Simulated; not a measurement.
Level of theory: DFT PBE, scalar-relativistic, plane waves, PAW. Several structures of Ta2MnSb2O from a search were relaxed, and the powder pattern of one of them was computed from 10° to 70° in 2θ (λ = 1.5406 Å).

Cu Kα1 powder pattern (kinematic, no thermal factors).
```tsv
2θ (°)	relative intensity
16.54	4
24.92	1
31.51	50
32.62	44
33.44	15
35.79	10
40.59	100
42.16	9
46.61	20
51.14	4
53.57	9
56.10	33
56.81	1
61.31	5
65.78	6
66.42	6
66.91	14
68.35	1
69.79	7
```

**Question.** Which structure gives it?
A.

Space group P4/mmm (No. 123). a = 4.102 Å, b = 4.102 Å, c = 7.857 Å, α = 90.00°, β = 90.00°, γ = 90.00°
```tsv
atom	site	symmetry	x	y	z
Ta	2e	mmm.	0.5000	0.0000	0.5000
Mn	1a	4/mmm	0.0000	0.0000	0.0000
Sb	2h	4mm	0.5000	0.5000	0.7762
O	1b	4/mmm	0.0000	0.0000	0.5000
```

B.

Space group P-3m1 (No. 164). a = 3.517 Å, b = 3.517 Å, c = 10.067 Å, α = 90.00°, β = 90.00°, γ = 120.00°
```json
{"atom": "Ta", "site": "2d", "symmetry": "3m.", "x": "0.6667", "y": "0.3333", "z": "0.9045"}
{"atom": "Mn", "site": "1b", "symmetry": "-3m.", "x": "0.0000", "y": "0.0000", "z": "0.5000"}
{"atom": "Sb", "site": "2d", "symmetry": "3m.", "x": "0.3333", "y": "0.6667", "z": "0.6853"}
{"atom": "O", "site": "1a", "symmetry": "-3m.", "x": "0.0000", "y": "0.0000", "z": "0.0000"}
```

C.

Space group P-6m2 (No. 187). a = 3.276 Å, b = 3.276 Å, c = 10.709 Å, α = 90.00°, β = 90.00°, γ = 120.00°
| atom | site | symmetry | x | y | z |
| --- | --- | --- | --- | --- | --- |
| Ta | 2i | 3m. | 0.6667 | 0.3333 | 0.8701 |
| Mn | 1f | -6m2 | 0.6667 | 0.3333 | 0.5000 |
| Sb | 2g | 3m. | 0.0000 | 0.0000 | 0.3284 |
| O | 1a | -6m2 | 0.0000 | 0.0000 | 0.0000 |

**Answer.** C. Its strongest line, at 2θ = 40.59°, has d = λ/(2 sin θ) = 2.221 Å and is the (1 0 3) reflection of the conventional P-6m2 cell with a = 3.276 Å, c = 10.709 Å. The others have their strongest lines at 11.3° (P4/mmm); 34.4° (P-3m1). In energy it lies 83 meV/atom above the lowest of those shown.

These are computed cells and needn't be stable.

Run times: 3 of the runs behind this (PBE cell relaxation; inputs of 6 atoms) took 8.1 to 12 min of wall time each, on one thread of Arm Neoverse N1. Launch command: `dft run input.yaml --threads 1 --pin off --max-ram 2560MiB --backend cpu --events-out ev --progress --plain --runs-dir out`. The hosts were shared, and the program was a development build.
